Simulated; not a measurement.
System: HgAsOs (fluorite prototype, strained and with displaced atoms), 3 atoms in the cell.

Theory: development build, PBE with spin–orbit coupling, plane waves, norm-conserving pseudopotentials.

Cutoff 1143 eV; k-mesh 2×2×2 shifted by (0.5, 0.5, 0.5) steps; Fermi–Dirac smearing of 0.15 eV.

```
Os Hg As
1.0
    -3.21145    0.09762    3.49804
    -0.07452    3.48568    3.52115
    -3.23110    3.48221    0.07798
Os Hg As
1 1 1
Direct
  0.02171 0.71315 0.78423
  0.17118 0.00543 0.00383
  0.66452 0.50023 0.51201
```

Task: Would the cell expand or shrink if it were free to relax?

Result: The pressure is -11.80 GPa, so at these settings the cell is stretched and would shrink.

Task: Which atom feels the largest force? Give all forces.

Result: As3, 0.783 eV/Å.

```json
{"atom": "Os1", "Fx (eV/Å)": "0.621", "Fy (eV/Å)": "-0.041", "Fz (eV/Å)": "0.408"}
{"atom": "Hg2", "Fx (eV/Å)": "-0.365", "Fy (eV/Å)": "0.406", "Fz (eV/Å)": "0.236"}
{"atom": "As3", "Fx (eV/Å)": "-0.256", "Fy (eV/Å)": "-0.365", "Fz (eV/Å)": "-0.644"}
```

The stress includes the program's correction for the finite plane-wave basis.

The k-mesh is coarse, so these values belong to this mesh and can lie far from the converged ones. The elements were drawn onto a prototype; most such cells aren't known phases.
